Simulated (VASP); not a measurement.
# In2Se3 in VASP: notebook

Aim: see how the results for In2Se3 move with the level of theory and the settings. Levels: HSE06, PBE0. Tasks: work function.

Everything below comes from runs of VASP 6.6.1. Logs are shortened: lines on timing, memory, paths and dates and some standing lists are left out, and cuts for length are marked.

## 1. The structure

The cell holds a sheet with vacuum, 5 atoms: a = 4.046 Å, b = 4.046 Å, c = 22.750 Å, α = 90.00°, β = 90.00°, γ = 120.00°.

The cell was built by a generator and needn't be a form met in nature.

## 2. Work function, HSE06

File POSCAR:

```
In2Se3                                  
1.0
    4.0455698870      0.0000000000      0.0000000000
   -2.0227849435      3.5035662916      0.0000000000
    0.0000000000      0.0000000000     22.7500000000
  Se              In            
     3     2
Direct
     0.3333330000000032    0.6666669999999968    0.3474908738480981
     0.6666669999999968    0.3333330000000032    0.5141783440536022
     0.3333330000000032    0.6666669999999968    0.6464772447649881
     0.6666669999999968    0.3333330000000032    0.4030314710157000
     0.0000000000000000    0.0000000000000000    0.5877231663176096
```

File INCAR.step1:

```
PREC = Accurate ; ENCUT = 520
EDIFF = 1E-5 ; ISMEAR = 0
SIGMA = 0.03 ; LREAL = False
LASPH = True ; NELM = 60
ALGO = Normal ; ISIF = 2
LWAVE = True ; LDIPOL = True
IDIPOL = 3 ; DIPOL = 0.5 0.5 0.500
GGA = PE ; KPAR = 4
```

File INCAR.step2:

```
PREC = Accurate ; ENCUT = 520
EDIFF = 1E-7 ; ISMEAR = 0
SIGMA = 0.03 ; LREAL = False
LASPH = True ; NELM = 60
ALGO = Normal ; ISIF = 2
LWAVE = False ; LCHARG = True
LDIPOL = True ; IDIPOL = 3
DIPOL = 0.5 0.5 0.500 ; GGA = PE
LHFCALC = True ; HFSCREEN = 0.2
PRECFOCK = Fast ; LVHAR = True
LVACPOTAV = True ; ISTART = 1
KPAR = 4
```

File KPOINTS:

```
Automatic mesh
0
Gamma
  6 6 1
```

Potentials or basis: VASP PAW PBE potentials, release 64 (Se, In_d).

Launch:

```
$ cat potpaw_PBE.64/Se/POTCAR potpaw_PBE.64/In_d/POTCAR > POTCAR
$ cp INCAR.step1 INCAR
$ mpirun -np 4 vasp_std > vasp.out
$ cp INCAR.step2 INCAR
$ mpirun -np 4 vasp_std > vasp.out
```

OUTCAR:

```text
PREC = Accurate
   ENCUT = 520
   EDIFF = 1E-7
   ISMEAR = 0
   LREAL = False
   LASPH = True
   NELM = 60
   ISIF = 2
   GGA = PE
   LHFCALC = True
   HFSCREEN = 0.2
   PRECFOCK = Fast
   ISTART = 1

 ion  position               nearest neighbor table
   1  0.333  0.667  0.347-   4 2.66   4 2.66   4 2.66
   2  0.667  0.333  0.514-   4 2.53   5 2.87   5 2.87   5 2.87
   3  0.333  0.667  0.646-   5 2.69   5 2.69   5 2.69
   4  0.667  0.333  0.403-   2 2.53   1 2.66   1 2.66   1 2.66
   5  0.000  0.000  0.588-   3 2.69   3 2.69   3 2.69   2 2.87   2 2.87   2 2.87

  LATTYP: Found a hexagonal cell.
 ALAT       =     4.0455698870
 C/A-ratio  =     5.6234351736

  Lattice vectors:

 A1 = (   4.0455698870,   0.0000000000,   0.0000000000)
 A2 = (  -2.0227849435,   3.5035662916,   0.0000000000)
 A3 = (   0.0000000000,   0.0000000000,  22.7500000000)

Analysis of symmetry for initial positions (statically):
=====================================================================
 Subroutine PRICEL returns:
 Original cell was already a primitive cell.

 Routine SETGRP: Setting up the symmetry group for a
 hexagonal supercell.

 Subroutine GETGRP returns: Found  6 space group operations
 (whereof  6 operations were pure point group operations)
 out of a pool of 24 trial point group operations.

The static configuration has the point symmetry C_3v.

Analysis of symmetry for dynamics (positions and initial velocities):
=====================================================================
 Subroutine PRICEL returns:
 Original cell was already a primitive cell.

 Routine SETGRP: Setting up the symmetry group for a
 hexagonal supercell.

 Subroutine GETGRP returns: Found  6 space group operations
 (whereof  6 operations were pure point group operations)
 out of a pool of 24 trial point group operations.

The dynamic configuration has the point symmetry C_3v.

 Subroutine INISYM returns: Found  6 space group operations
 (whereof  6 operations are pure point group operations),
 and found     1 'primitive' translations

----------------------------------------------------------------------------------------

                                     Primitive cell

  volume of cell :     322.4567

  direct lattice vectors                    reciprocal lattice vectors
     4.045569887  0.000000000  0.000000000     0.247183964  0.142711728  0.000000000
    -2.022784944  3.503566292  0.000000000     0.000000000  0.285423456  0.000000000
     0.000000000  0.000000000 22.750000000     0.000000000  0.000000000  0.043956044

  length of vectors
     4.045569887  4.045569884 22.750000000     0.285423456  0.285423456  0.043956044

  position of ions in fractional coordinates (direct lattice)
     0.333333000  0.666667000  0.347490874
     0.666667000  0.333333000  0.514178344
     0.333333000  0.666667000  0.646477245
     0.666667000  0.333333000  0.403031471
     0.000000000  0.000000000  0.587723166

  ion indices of the primitive-cell ions
   primitive index   ion index
                 1           1
                 2           2
                 3           3
                 4           4
                 5           5

----------------------------------------------------------------------------------------

 KPOINTS: Automatic mesh

Automatic generation of k-mesh.
 Grid dimensions read from file:
 generate k-points for:    6    6    1

 Generating k-lattice:

  Cartesian coordinates                     Fractional coordinates (reciprocal lattice)
     0.041197327  0.023785288  0.000000000     0.166666667  0.000000000  0.000000000
     0.000000000  0.047570576  0.000000000     0.000000000  0.166666667  0.000000000
     0.000000000  0.000000000  0.043956044     0.000000000  0.000000000  1.000000000

  Length of vectors
     0.047570576  0.047570576  0.043956044

  Shift w.r.t. Gamma in fractional coordinates (k-lattice)
     0.000000000  0.000000000  0.000000000

 Subroutine IBZKPT returns following result:
 ===========================================

 Found      7 irreducible k-points:

 Following reciprocal coordinates:
            Coordinates               Weight
  0.000000  0.000000  0.000000      1.000000
  0.166667  0.000000  0.000000      6.000000
  0.333333  0.000000  0.000000      6.000000
  0.500000  0.000000  0.000000      3.000000
  0.166667  0.166667  0.000000      6.000000
  0.333333  0.166667  0.000000     12.000000
  0.333333  0.333333  0.000000      2.000000
   k-points           NKPTS =      7   k-points in BZ     NKDIM =     36   number of bands    NBANDS=     26
   number of dos      NEDOS =    301   number of ions     NIONS =      5
   total plane-waves  NPLWV = 162000
   dimension x,y,z NGX =    30 NGY =   30 NGZ =  180
   dimension x,y,z NGXF=    60 NGYF=   60 NGZF=  360
   ions per type =               3   2
   NGX,Y,Z   is equivalent  to a cutoff of  12.33, 12.33, 13.15 a.u.
   NGXF,Y,Z  is equivalent  to a cutoff of  24.66, 24.66, 26.31 a.u.
 SYSTEM =  unknown system
   PREC   = accura    normal or accurate (medium, high low for compatibility)
   ISTART =      1    job   : 0-new  1-cont  2-samecut
   ICHARG =      0    charge: 1-file 2-atom 10-const
   ISPIN  =      1    spin polarized calculation?
   LNONCOLLINEAR =      F non collinear calculations
   LSORBIT =      F    spin-orbit coupling
   LASPH  =      T    aspherical Exc in radial PAW
   ENCUT  =  520.0 eV  38.22 Ry    6.18 a.u.   7.52  7.52 42.30*2*pi/ulx,y,z
   NELM   =     60;   NELMIN=  2; NELMDL=  0     # of ELM steps
   EDIFF  = 0.1E-06   stopping-criterion for ELM
   LREAL  =      F    real-space projection
   EDIFFG = 0.1E-05   stopping-criterion for IOM
   NSW    =      0    number of steps for IOM
   IBRION =     -1    ionic relax: 0-MD 1-quasi-New 2-CG
   NFREE  =      0    steps in history (QN), initial steepest desc. (CG)
   ISIF   =      2    stress and relaxation
   ISYM   =      3    0-nonsym 1-usesym 2-fastsym
   POTIM  = 0.5000    time-step for ionic-motion
   TEBEG  =    0.0;   TEEND  =   0.0 temperature during run
   PSTRESS=    0.0 pullay stress
   NELECT =      44.0000    total number of electrons
   NUPDOWN=      -1.0000    fix difference up-down
   EMIN   =  10.00;   EMAX   =-10.00  energy-range for DOS
   EFERMI =   0.00;   METHOD = LEGACY
   ISMEAR =     0;   SIGMA  =   0.03  broadening in eV -4-tet -1-fermi 0-gaus
   EFERMI_NEDOS =   21; number of points for ismear=-14 and -15
   IALGO  =     38    algorithm
   IMIX   =      1    mixing-type and parameters
     AMIX     =   0.40;   BMIX     =  1.00
     AMIX_MAG =   1.60;   BMIX_MAG =  1.00
  volume/ion in A,a.u.               =      64.49       435.21
  Fermi-wavevector in a.u.,A,eV,Ry     =   0.842821  1.592700  9.664856  0.710347
  Thomas-Fermi vector in A             =   1.957589
   LORBIT       =      0    0 simple, 1 ext, 2 COOP (PROOUT), +10 PAW based schemes
   GGA     = PE    functional components
   LHFCALC =     T    Hartree Fock is set to
   PRECFOCK=fast      Normal, Fast or Accurate (Low or Medium for compatibility)
   ENCUT4O =  -1.0   cutoff for four orbital integrals eV
   NKREDX  =     1    reduce k-point grid by
   NKREDY  =     1    reduce k-point grid by
   NKREDZ  =     1    reduce k-point grid by
   AEXX    =    0.2500 exact exchange contribution
   HFSCREEN=    0.2000 screening length (either q_TF or 0.3 A-1)
   HFSCREENC=   0.2000 screening length for correlation (either q_TF or 0.3 A-1)
   ENCUTFOCK=  -1.0 apply spherical cutoff to Coloumb kernel
   IVDW    =     0    specifies the selected vdW correction
   LEPSILON=     F    determine dielectric tensor
   LRPA    =     F    only Hartree local field effects (RPA)
 non-spin polarized calculation
 Gauss-broadening in eV      SIGMA  =   0.03
  energy-cutoff  :      520.00
  volume of cell :      322.46
 maximum number of plane-waves:      8743
  NGX = 18; NGY = 18; NGZ =108

 number of electron      44.0000003 magnetization

 dipolmoment           0.000000      0.000000      0.112344 electrons x Angstroem

 Free energy of the ion-electron system (eV)
  ---------------------------------------------------
  ext. energy  EPLUGINS =         0.00000000
  ---------------------------------------------------
  free energy    TOTEN  =       -22.29115009 eV

  energy without entropy =      -22.29115009  energy(sigma->0) =      -22.29115009

 E-fermi :  -2.1206     XC(G=0):  -3.6047

 val. band max:       -2.2641901212   @ k =   0.1667   0.0000   0.0000
 cond. band min:      -0.7361722470   @ k =   0.0000   0.0000   0.0000
 fundamental gap:      1.5280178741
 Fermi energy:        -2.1205593827

 k-point     1 :       0.0000    0.0000    0.0000
  band No.  band energies     occupation
      1     -18.8209      2.00000
      2     -18.7177      2.00000
      3     -18.7177      2.00000
      4     -18.5906      2.00000
      5     -18.5906      2.00000
      6     -17.7420      2.00000
[... 18 lines left out ...]
     25       2.1927      0.00000
     26       3.0734      0.00000

 k-point     2 :       0.1667    0.0000    0.0000
  band No.  band energies     occupation
      1     -18.8422      2.00000
      2     -18.7538      2.00000
      3     -18.7026      2.00000
      4     -18.6049      2.00000
      5     -18.5901      2.00000
      6     -17.8237      2.00000
[... 18 lines left out ...]
     25       2.3242      0.00000
     26       3.1374      0.00000

 k-point     3 :       0.3333    0.0000    0.0000
  band No.  band energies     occupation
      1     -18.9353      2.00000
      2     -18.7581      2.00000
      3     -18.6771      2.00000
      4     -18.6209      2.00000
      5     -18.5842      2.00000
      6     -17.9602      2.00000
[... 18 lines left out ...]
     25       1.6172      0.00000
     26       3.3980      0.00000

 k-point     4 :       0.5000    0.0000    0.0000
  band No.  band energies     occupation
      1     -18.9822      2.00000
      2     -18.7527      2.00000
      3     -18.6677      2.00000
      4     -18.6268      2.00000
      5     -18.5775      2.00000
      6     -18.0207      2.00000
[... 18 lines left out ...]
     25       1.3352      0.00000
     26       3.2772      0.00000

 k-point     5 :       0.1667    0.1667    0.0000
  band No.  band energies     occupation
      1     -18.9070      2.00000
      2     -18.7615      2.00000
      3     -18.6854      2.00000
      4     -18.6150      2.00000
      5     -18.5893      2.00000
      6     -17.9078      2.00000
[... 18 lines left out ...]
     25       2.4022      0.00000
     26       2.8974      0.00000

 k-point     6 :       0.3333    0.1667    0.0000
  band No.  band energies     occupation
      1     -18.9728      2.00000
      2     -18.7535      2.00000
      3     -18.6755      2.00000
      4     -18.6195      2.00000
      5     -18.5864      2.00000
      6     -17.9773      2.00000
[... 18 lines left out ...]
     25       2.1694      0.00000
     26       3.2410      0.00000

 k-point     7 :       0.3333    0.3333    0.0000
  band No.  band energies     occupation
      1     -18.9857      2.00000
      2     -18.7504      2.00000
      3     -18.6801      2.00000
      4     -18.6066      2.00000
      5     -18.5997      2.00000
      6     -17.9389      2.00000
[... 18 lines left out ...]
     25       2.5944      0.00000
     26       3.2956      0.00000

------------------------ aborting loop because EDIFF is reached ----------------------------------------

  FORCE on cell =-STRESS in cart. coord.  units (eV):
  Direction    XX          YY          ZZ          XY          YZ          ZX
  --------------------------------------------------------------------------------------
  -------------------------------------------------------------------------------------
  Total       -0.3760007     -0.3760007     -1.3151896     -0.0000000      0.0000000     -0.0000000
  in kB       -1.8682190     -1.8682190     -6.5347278     -0.0000000      0.0000000     -0.0000000
  external PRESSURE =      -3.4237219 kB  Pullay stress =       0.0000000 kB

 VOLUME and BASIS-vectors are now :
 -----------------------------------------------------------------------------
  energy-cutoff  :      520.00
  volume of cell :      322.46
      direct lattice vectors                 reciprocal lattice vectors
     4.045569887  0.000000000  0.000000000     0.247183964  0.142711728  0.000000000
    -2.022784944  3.503566292  0.000000000     0.000000000  0.285423456  0.000000000
     0.000000000  0.000000000 22.750000000     0.000000000  0.000000000  0.043956044

 POSITION                                       TOTAL-FORCE (eV/Angst)
 -----------------------------------------------------------------------------------
     -0.00000      2.33571      7.90542         0.000000      0.000000      0.255476
      2.02279      1.16785     11.69756         0.000000     -0.000000     -0.174155
     -0.00000      2.33571     14.70736        -0.000000      0.000000     -0.324247
      2.02279      1.16785      9.16897        -0.000000     -0.000000     -0.060871
      0.00000      0.00000     13.37070        -0.000000      0.000000      0.303796
 -----------------------------------------------------------------------------------
    total drift:                               -0.000228      0.000108      0.000141

  FREE ENERGIE OF THE ION-ELECTRON SYSTEM (eV)
  ---------------------------------------------------
  free  energy   TOTEN  =       -22.2911500882 eV

  energy  without entropy=      -22.2911500882  energy(sigma->0) =      -22.29115009

 vacuum level on the upper side and lower side of the slab         4.725         3.285
```

It took 26 min on 4 MPI ranks of Intel Xeon Platinum 8559C (Emerald Rapids), shared host; peak memory 0.57 GiB.

What came out:

| Property | Result |
| --- | --- |
| Free energy | -22.2912 eV |
| Largest force | 0.324 eV/Å |
| Band gap on the k mesh | 1.53 eV, indirect (least direct gap 1.57 eV) |
| Ionisation potential of the upper face | 6.99 eV |

Forces on the atoms (eV/Å):
```
Se   0.000  0.000  0.255
Se   0.000  0.000 -0.174
Se   0.000  0.000 -0.324
In   0.000  0.000 -0.061
In   0.000  0.000  0.304
```

Levels at points of the mesh, in eV from the valence-band top:
```tsv
k point	band 20	band 21	band 22	band 23	band 24	band 25
(0.00, 0.00, 0.00)	-0.49	-0.04	-0.04	1.53	2.91	4.46
(0.50, 0.00, 0.00)	-1.90	-0.77	-0.22	2.27	2.70	3.60
```

Caveat: the PAW data sets were made with another functional, which shifts forces and pressure a little; spin-orbit coupling is left out, which moves the levels of the heavy elements.

## 3. Work function, PBE0

POSCAR is that of step 2.

INCAR.step1 is that of step 2.

Edit INCAR.step2 of step 2 so:

```diff
@@ -8,3 +8,3 @@
 DIPOL = 0.5 0.5 0.500 ; GGA = PE
-LHFCALC = True ; HFSCREEN = 0.2
+LHFCALC = True ; AEXX = 0.25
 PRECFOCK = Fast ; LVHAR = True
```

KPOINTS is that of step 2.

Potentials or basis: VASP PAW PBE potentials, release 64 (Se, In_d).

Launch:

```
$ cat potpaw_PBE.64/Se/POTCAR potpaw_PBE.64/In_d/POTCAR > POTCAR
$ cp INCAR.step1 INCAR
$ mpirun -np 4 vasp_std > vasp.out
$ cp INCAR.step2 INCAR
$ mpirun -np 4 vasp_std > vasp.out
```

OUTCAR:

```text
PREC = Accurate
   ENCUT = 520
   EDIFF = 1E-7
   ISMEAR = 0
   LREAL = False
   LASPH = True
   NELM = 60
   ISIF = 2
   GGA = PE
   LHFCALC = True
   AEXX = 0.25
   PRECFOCK = Fast
   ISTART = 1

 ion  position               nearest neighbor table
   1  0.333  0.667  0.347-   4 2.66   4 2.66   4 2.66
   2  0.667  0.333  0.514-   4 2.53   5 2.87   5 2.87   5 2.87
   3  0.333  0.667  0.646-   5 2.69   5 2.69   5 2.69
   4  0.667  0.333  0.403-   2 2.53   1 2.66   1 2.66   1 2.66
   5  0.000  0.000  0.588-   3 2.69   3 2.69   3 2.69   2 2.87   2 2.87   2 2.87

  LATTYP: Found a hexagonal cell.
 ALAT       =     4.0455698870
[... 397 lines left out ...]
  Total       -0.4983397     -0.4983397     -1.4384616     -0.0000000      0.0000000      0.0000000
  in kB       -2.4760797     -2.4760797     -7.1472243     -0.0000000      0.0000000      0.0000000
  external PRESSURE =      -4.0331279 kB  Pullay stress =       0.0000000 kB

 VOLUME and BASIS-vectors are now :
 -----------------------------------------------------------------------------
  energy-cutoff  :      520.00
  volume of cell :      322.46
      direct lattice vectors                 reciprocal lattice vectors
     4.045569887  0.000000000  0.000000000     0.247183964  0.142711728  0.000000000
    -2.022784944  3.503566292  0.000000000     0.000000000  0.285423456  0.000000000
     0.000000000  0.000000000 22.750000000     0.000000000  0.000000000  0.043956044

 POSITION                                       TOTAL-FORCE (eV/Angst)
 -----------------------------------------------------------------------------------
     -0.00000      2.33571      7.90542         0.000000      0.000000      0.269316
      2.02279      1.16785     11.69756         0.000000     -0.000000     -0.195249
     -0.00000      2.33571     14.70736        -0.000000      0.000000     -0.339600
      2.02279      1.16785      9.16897         0.000000     -0.000000     -0.054495
      0.00000      0.00000     13.37070        -0.000000      0.000000      0.320027
 -----------------------------------------------------------------------------------
    total drift:                               -0.000225      0.000107      0.000267

  FREE ENERGIE OF THE ION-ELECTRON SYSTEM (eV)
  ---------------------------------------------------
  free  energy   TOTEN  =       -24.3964049000 eV

  energy  without entropy=      -24.3964049000  energy(sigma->0) =      -24.39640490

 vacuum level on the upper side and lower side of the slab         4.730         3.279
```

OSZICAR.step1:

```text
N       E                     dE             d eps       ncg     rms          rms(c)
DAV:   1     0.382974516384E+03    0.38297E+03   -0.18225E+04   372   0.144E+03
DAV:   2     0.245279478383E+02   -0.35845E+03   -0.35418E+03   454   0.345E+02
DAV:   3    -0.173243642320E+02   -0.41852E+02   -0.41635E+02   446   0.144E+02
DAV:   4    -0.188959237332E+02   -0.15716E+01   -0.15679E+01   454   0.341E+01
DAV:   5    -0.189533055920E+02   -0.57382E-01   -0.57376E-01   518   0.593E+00    0.748E+00
DAV:   6    -0.181640754473E+02    0.78923E+00   -0.19807E+00   576   0.300E+01    0.469E+00
DAV:   7    -0.181521158631E+02    0.11960E-01   -0.12096E+00   498   0.906E+00    0.139E+00
DAV:   8    -0.181439285662E+02    0.81873E-02   -0.10871E-01   512   0.378E+00    0.104E+00
DAV:   9    -0.181422550846E+02    0.16735E-02   -0.21737E-02   560   0.133E+00    0.502E-01
DAV:  10    -0.181427225164E+02   -0.46743E-03   -0.39232E-03   532   0.607E-01    0.146E-01
DAV:  11    -0.181427541589E+02   -0.31642E-04   -0.48877E-04   520   0.209E-01    0.807E-02
DAV:  12    -0.181428099107E+02   -0.55752E-04   -0.18331E-04   428   0.105E-01    0.434E-02
DAV:  13    -0.181428420348E+02   -0.32124E-04   -0.40352E-05   360   0.633E-02    0.241E-02
DAV:  14    -0.181428995326E+02   -0.57498E-04   -0.27127E-05   286   0.270E-02    0.679E-03
DAV:  15    -0.181429236002E+02   -0.24068E-04   -0.32022E-06   234   0.133E-02    0.459E-03
DAV:  16    -0.181429685726E+02   -0.44972E-04   -0.72796E-06   284   0.102E-02    0.400E-03
DAV:  17    -0.181429931985E+02   -0.24626E-04   -0.39636E-06   266   0.110E-02    0.213E-03
DAV:  18    -0.181430016274E+02   -0.84289E-05   -0.12530E-06   256   0.105E-02
   1 F= -.18143002E+02 E0= -.18143002E+02  d E =-.343145E-19
```

Run time: 24 min. Hardware: 4 MPI ranks of Intel Xeon Platinum 8559C (Emerald Rapids), shared host; peak memory 0.48 GiB.

What came out:

```yaml
Free_energy: -24.3964 eV
Largest_force: 0.340 eV/Å
Band_gap_on_the_k_mesh: 2.16 eV, indirect (least direct gap 2.20 eV)
Ionisation_potential_of_the_upper_face: 7.33 eV
```

Forces in eV/Å, atoms in the order of the input:
```
Se   0.000  0.000  0.269
Se   0.000  0.000 -0.195
Se   0.000  0.000 -0.340
In   0.000  0.000 -0.054
In   0.000  0.000  0.320
```

Caveat: the PAW data sets were made with another functional, which shifts forces and pressure a little; spin-orbit coupling is left out, which moves the levels of the heavy elements.
